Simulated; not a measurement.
**Which of these structures of CoN lies lowest?**

Theory: DFT, PBE, all-electron LAPW, scalar-relativistic.

Each cell is taken as listed (from a database or a relaxation; residual pressures are under 0.6 GPa and forces under 0.08 eV/Å), on meshes of about 0.2 Å⁻¹ spacing; energies are extrapolated to zero smearing, with no zero-point or thermal terms. Other structures, the observed one among them, may be missing from this set and lie lower. All runs are spin-polarised from parallel starts; other orders weren't tried.

Order the structures by energy per atom, lowest first, and give the differences.
A.
Space group F-43m (No. 216). a = 4.248 Å, b = 4.248 Å, c = 4.248 Å, α = 90.00°, β = 90.00°, γ = 90.00°
| atom | site | symmetry | x | y | z |
| --- | --- | --- | --- | --- | --- |
| Co | 4a | -43m | 0.0000 | 0.0000 | 0.0000 |
| N | 4d | -43m | 0.2500 | 0.2500 | 0.7500 |
(zincblende type, relaxed by us; 16×16×16 mesh on the primitive cell, smearing 0.03 eV, P = -0.1 GPa, final moment 0.00 μB/atom)
B.
```cif
data_structure
_symmetry_space_group_name_H-M 'Fm-3m'
_symmetry_Int_Tables_number 225
_cell_length_a 4.0013
_cell_length_b 4.0013
_cell_length_c 4.0013
_cell_angle_alpha 90.000
_cell_angle_beta 90.000
_cell_angle_gamma 90.000
_cell_volume 64.06
loop_
_atom_site_label
_atom_site_type_symbol
_atom_site_symmetry_multiplicity
_atom_site_Wyckoff_symbol
_atom_site_fract_x
_atom_site_fract_y
_atom_site_fract_z
_atom_site_occupancy
Co1 Co 4 a 0.00000 0.00000 0.00000 1
N1 N 4 b 0.50000 0.00000 0.00000 1
```
(rocksalt type, relaxed by us; 14×14×14 mesh on the primitive cell, smearing 0.08 eV, P = -0.1 GPa, final moment 0.08 μB/atom)

A (0 meV/atom), B (387 meV/atom).

Time and hardware: of two timed runs behind this (inputs of 2 atoms), the shorter took 89 s of wall time and the longer 2.2 min, on one thread (processor not recorded). The program was a development build.
